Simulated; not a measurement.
The calculation used an electronic-structure code, DFT PBE, scalar-relativistic, plane waves, PAW. All cells share a 420 eV cutoff and Γ-centred k meshes spaced at most about 0.3 Å⁻¹ (about 0.25 or finer for metals, 2π included). Spin is collinear.

Each guess is relaxed in cell and atoms at zero pressure, on a coarse mesh first where it starts far from rest and then on a converged one. The steps can't lower the symmetry of the start, but it can rise. Energies are static (0 K, no zero-point motion).

Two unrelaxed guesses for EuNbTe4:

A. (collinear spin from parallel moments)

```cif
data_structure
_symmetry_space_group_name_H-M 'F-43m'
_symmetry_Int_Tables_number 216
_cell_length_a 8.8880
_cell_length_b 8.8880
_cell_length_c 8.8880
_cell_angle_alpha 90.000
_cell_angle_beta 90.000
_cell_angle_gamma 90.000
_cell_volume 702.12
loop_
_atom_site_label
_atom_site_type_symbol
_atom_site_symmetry_multiplicity
_atom_site_Wyckoff_symbol
_atom_site_fract_x
_atom_site_fract_y
_atom_site_fract_z
_atom_site_occupancy
Eu1 Eu 4 c 0.25000 0.25000 0.25000 1
Nb1 Nb 4 a 0.00000 0.00000 0.00000 1
Te1 Te 16 e 0.62524 0.12524 0.12524 1
```

B. (collinear spin from parallel moments)

```cif
data_structure
_symmetry_space_group_name_H-M 'F-43m'
_symmetry_Int_Tables_number 216
_cell_length_a 8.8866
_cell_length_b 8.8866
_cell_length_c 8.8866
_cell_angle_alpha 90.000
_cell_angle_beta 90.000
_cell_angle_gamma 90.000
_cell_volume 701.79
loop_
_atom_site_label
_atom_site_type_symbol
_atom_site_symmetry_multiplicity
_atom_site_Wyckoff_symbol
_atom_site_fract_x
_atom_site_fract_y
_atom_site_fract_z
_atom_site_occupancy
Eu1 Eu 4 a 0.00000 0.00000 0.00000 1
Nb1 Nb 4 c 0.25000 0.25000 0.25000 1
Te1 Te 16 e 0.62543 0.12543 0.12543 1
```

Question: Where do they end, and which end is lower?

Answer: Both fall into one structure. A: F-43m at 29.3 Å³/atom → F-43m at 30.7 Å³/atom; B: F-43m at 29.2 Å³/atom → F-43m at 30.7 Å³/atom. Conventional cell: a = 9.031 Å. Eu is surrounded by 12 Te at 3.75 Å and 4 Nb at 3.91 Å; Nb is surrounded by 12 Te at 3.74 Å and 4 Eu at 3.91 Å; Te has 6 Te at 3.18–3.21 Å, 3 Nb at 3.74 Å and 3 Eu at 3.75 Å.

```yaml
crystal:
  lattice:
    - [0.00000, 4.51559, 4.51559]
    - [4.51559, 0.00000, 4.51559]
    - [4.51559, 4.51559, 0.00000]
  atoms:
    - { symbol: Eu, position: [0.00000, 0.00000, 0.00000] }
    - { symbol: Nb, position: [0.25000, 0.25000, 0.25000] }
    - { symbol: Te, position: [0.62446, 0.62446, 0.62446] }
    - { symbol: Te, position: [0.62446, 0.62446, 0.12662] }
    - { symbol: Te, position: [0.62446, 0.12662, 0.62446] }
    - { symbol: Te, position: [0.12662, 0.62446, 0.62446] }
```

Ends held by symmetry can be saddle points. This end isn't the lowest form computed: that has space group I422 (No. 97) and lies 0.88 eV/atom below it. Even the lowest of the cells shown lies +0.44 eV/atom against the elements. These runs have no spin–orbit coupling, which can matter for Te. In such compounds of Eu a zero gap at this level may well be an artefact, since no Hubbard U is applied. Another magnetic order may lie lower. Some candidate types were left out of the draw beforehand, so a known form may be missing.
